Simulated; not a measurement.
## YbSn with scf.convergence.dr2_threshold, scf.max_iter changed

Level of theory: PBE, no spin polarisation, scalar-relativistic; plane waves to 420 eV (PAW set soft_2), k-mesh 3×3×3. These are the settings of the reference run.

Cell:

```
cell
1.0
     6.9807    6.9807    0.0000
    -6.9807    6.9807    0.0000
     0.0000   -6.9807    8.8538
Yb Sn
16 16
Direct
  0.0000 0.5000 0.5000
  0.0000 0.5000 0.0000
  0.2500 0.7500 0.5000
  0.2500 0.7500 0.0000
  0.0000 0.0000 0.5000
  0.0000 0.0000 0.0000
  0.2500 0.2500 0.5000
  0.2500 0.2500 0.0000
  0.5000 0.5000 0.5000
  0.5000 0.5000 0.0000
  0.7500 0.7500 0.5000
  0.7500 0.7500 0.0000
  0.5000 0.0000 0.5000
  0.5000 0.0000 0.0000
  0.7500 0.2500 0.5000
  0.7500 0.2500 0.0000
  0.3750 0.6250 0.7500
  0.3750 0.6250 0.2500
  0.6250 0.8750 0.7500
  0.6250 0.8750 0.2500
  0.3750 0.1250 0.7500
  0.3750 0.1250 0.2500
  0.6250 0.3750 0.7500
  0.6250 0.3750 0.2500
  0.8750 0.6250 0.7500
  0.8750 0.6250 0.2500
  0.1250 0.8750 0.7500
  0.1250 0.8750 0.2500
  0.8750 0.1250 0.7500
  0.8750 0.1250 0.2500
  0.1250 0.3750 0.7500
  0.1250 0.3750 0.2500
```

The reference run of this cell is solved again as a single point with these keys changed:

| key | reference run | changed run |
| --- | --- | --- |
| scf.convergence.dr2_threshold | not typed | 0.0 |
| scf.max_iter | not typed | 80 |

Q: Does this change matter?

A: It is refused before the calculation starts. Message: Error: invalid value for `scf.convergence.dr2_threshold`: must be finite and > 0; got 0 eV
